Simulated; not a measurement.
# Kick test of a cell of Ga₂O₃

The cell was found from a structure generator's guess, not taken from experiment.

These are results of an electronic-structure code, DFT PBE, scalar-relativistic, plane waves, PAW, not measurements. Settings: cutoff 420 eV, Γ-centred mesh 12×12×4 on the computed 5-atom cell, Gaussian smearing of 0.02 eV; no spin polarisation.

The cell below (5 atoms, space group P-3m1 (No. 164)) is relaxed within its symmetry.

```
CELL_PARAMETERS angstrom
3.02424 0.00000 0.00000
-1.51212 2.61907 0.00000
0.00000 0.00000 7.64263
ATOMIC_POSITIONS crystal
Ga 0.33333 0.66667 0.31476
Ga 0.66667 0.33333 0.68524
O 0.00000 0.00000 0.50000
O 0.33333 0.66667 0.78204
O 0.66667 0.33333 0.21796
```

For the test a repeat of it with 10 atoms (edges 3.02, 5.24, 7.64 Å) was strained at random (σ = 1.5 % a component), the atoms were moved at random (σ = 0.05 Å), and all was relaxed again on a coarse 4×4×2 mesh (in the run’s order of axes) with 0.10 eV smearing, with no symmetry imposed.

Weakly bound directions are ill-defined at this level, which has no dispersion term.

Q: What happens?

A: It doesn't return. The energy falls by 11 meV/atom on that mesh, the volume changes by 1.0 %, and the end has space group P2/c (No. 13) at a loose tolerance. Relaxed again on a 10×6×4 mesh with 0.02 eV smearing, the new structure lies 11 meV/atom below the first (mesh in the axes of the run's cell; the cell below is made exact in the group named). Space group P-1 (No. 2), triclinic, a = 3.047 Å, b = 5.301 Å, c = 7.571 Å, α = 91.1°, β = 90.3°, γ = 90.1°. Ga on its first site is surrounded by 4 O at 1.89–1.99 Å and 1 O at 2.33 Å; Ga on its second site is surrounded by 4 O at 1.89–1.99 Å and 1 O at 2.33 Å; O on its first site has 2 Ga at 1.99 Å; O on its second site has 3 Ga at 1.89–1.92 Å; 1 more site not described.

```cif
data_structure
_symmetry_space_group_name_H-M 'P 1'
_symmetry_Int_Tables_number 1
_cell_length_a 3.0467
_cell_length_b 5.3007
_cell_length_c 7.5708
_cell_angle_alpha 91.074
_cell_angle_beta 90.258
_cell_angle_gamma 90.051
_cell_volume 122.24
loop_
_atom_site_label
_atom_site_type_symbol
_atom_site_fract_x
_atom_site_fract_y
_atom_site_fract_z
_atom_site_occupancy
Ga1 Ga 0.28987 0.91202 0.18998 1
Ga2 Ga 0.71201 0.41202 0.19039 1
Ga3 Ga 0.71013 0.08798 0.81002 1
Ga4 Ga 0.28799 0.58798 0.80961 1
O1 O 0.35101 0.24988 0.99987 1
O2 O 0.64899 0.75012 0.00013 1
O3 O 0.20661 0.91963 0.71558 1
O4 O 0.78887 0.41958 0.71552 1
O5 O 0.79339 0.08037 0.28442 1
O6 O 0.21113 0.58042 0.28448 1
```

Wall times, where recorded: PBE single point (10 atoms), 5.5 s; PBE cell relaxation (3 runs, 5 to 10 atoms), 20 s to 4.1 min each. They ran on one thread of AMD EPYC 7B13 (Zen 3). Launch command: `dft run input.yaml --threads 1 --pin off --max-ram 2560MiB --backend cpu --events-out ev --progress --plain --runs-dir out`. The times give a sense of scale, and aren't a controlled comparison. The hosts were shared, so the times are rough. The program was a development build.
